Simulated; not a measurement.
# 33S nuclear quadrupole resonance in Sn₂S₃ under strain

Cell: a COD entry, relaxed with PBE at fixed cell and then changed (z stretched by 1 %, ions relaxed).

```
Sn S
1.0
     8.86400    0.00000    0.00000
     0.00000    3.74700    0.00000
     0.00000    0.00000   14.16020
Sn S
8 12
Direct
  0.16505 0.25000 0.94716
  0.83495 0.75000 0.05284
  0.66505 0.25000 0.55284
  0.33495 0.75000 0.44716
  0.48897 0.75000 0.83120
  0.51103 0.25000 0.16880
  0.98897 0.75000 0.66880
  0.01103 0.25000 0.33120
  0.28820 0.25000 0.78645
  0.71180 0.75000 0.21355
  0.78820 0.25000 0.71355
  0.21180 0.75000 0.28645
  0.97871 0.75000 0.89255
  0.02129 0.25000 0.10745
  0.47871 0.75000 0.60745
  0.52129 0.25000 0.39255
  0.34237 0.75000 0.00413
  0.65763 0.25000 0.99587
  0.84237 0.75000 0.49587
  0.15763 0.25000 0.50413
```

Atoms are numbered from 1 in the order listed; like atoms form one site, named after its first atom.

Method: Kohn–Sham DFT, PBE, plane waves and PAW, scalar-relativistic, 420 eV cutoff, Γ-centred 4×9×3 k-points, Fermi–Dirac smearing 0.02 eV.

33S: I = 3/2, Q = -69.40 mb (year-2017 value). Static lattice, zero field.

(1) At which frequencies do the 33S NQR lines lie?

Results:

(1) For I = 3/2 there is one line, ν = (|C_Q|/2)(1 + η²/3)^½.

```csv
site,atoms,V_zz (10²¹ V/m²),C_Q (MHz),η,line frequencies (MHz)
S9,"9, 10, 11, 12",5.29,-8.87,0.08,4.44
S13,"13, 14, 15, 16",-3.80,6.37,0.23,3.22
S17,"17, 18, 19, 20",-5.40,9.06,0.89,5.10
```

At S13 V_zz stands upright on the plane through its three neighbours (within 12°).

Without spin–orbit coupling (the program notes it for Sn) the gradients can shift by some per cent, and by up to a factor of two, as the program warns.

The relaxation (4 steps) took 1.7 min of wall time (6.8 min of CPU time) and 2.2 GiB at its peak, on 4 threads of Arm Neoverse V1 (aarch64; 8 cores open to the job, memory cap 8.0 GiB, no GPU), a shared host with a load of 0.6 a core.
